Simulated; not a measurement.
All numbers below come from DFT PBE, scalar-relativistic, plane waves, PAW. All cells share a 420 eV cutoff and Γ-centred k meshes spaced at most about 0.3 Å⁻¹ (about 0.25 or finer for metals, 2π included). No spin polarisation.

These are static total energies at zero pressure.

Two forms of Ga3SbN2 were relaxed alike.

A. Space group P6mm (No. 183), hexagonal, a = 5.916 Å, c = 3.188 Å. Ga is surrounded by 2 N at 1.96 Å, 2 N at 2.80 Å, 4 Ga at 2.96 Å and 2 Sb at 3.03 Å; Sb has 6 Ga at 3.03 Å and 2 Sb at 3.19 Å; around N lie 3 Ga at 1.96 Å.

B. Space group P4/mmm (No. 123), tetragonal, a = 2.917 Å, c = 10.879 Å. Ga on a site of symmetry 4mm has 4 N at 2.14 Å and 1 Ga at 2.58 Å; Ga on a site of symmetry 4/mmm is surrounded by 2 Ga at 2.58 Å and 4 Ga at 2.92 Å; around Sb lie 2 N at 2.28 Å and 4 Sb at 2.92 Å; around N lie 4 Ga at 2.14 Å and 1 Sb at 2.28 Å.

Task: Which would you expect to be lower, and how large is the difference?

Result: B is lower, by 13 meV/atom. A has space group P6mm (No. 183), 16.1 Å³/atom and no gap on its mesh; B has space group P4/mmm (No. 123), 15.4 Å³/atom and no gap. The shortest distance is 1.96 Å (Ga–N) in A and 2.14 Å (Ga–N) in B. B holds Sb–Sb nets (shortest 2.92 Å); in A the shortest Sb–Sb distance is 3.19 Å, near bonding range too. The denser one is the lower, and pressure would at first widen the difference. Even the lower one lies +0.33 eV/atom against the reference forms of the elements (uncorrected), so neither is stable at this level. Both come from invented guesses.

For metals, differences of a few meV/atom aren't resolved. These runs have no spin–orbit coupling, which can matter for Sb. Cells relaxed within their symmetry can be saddle points.
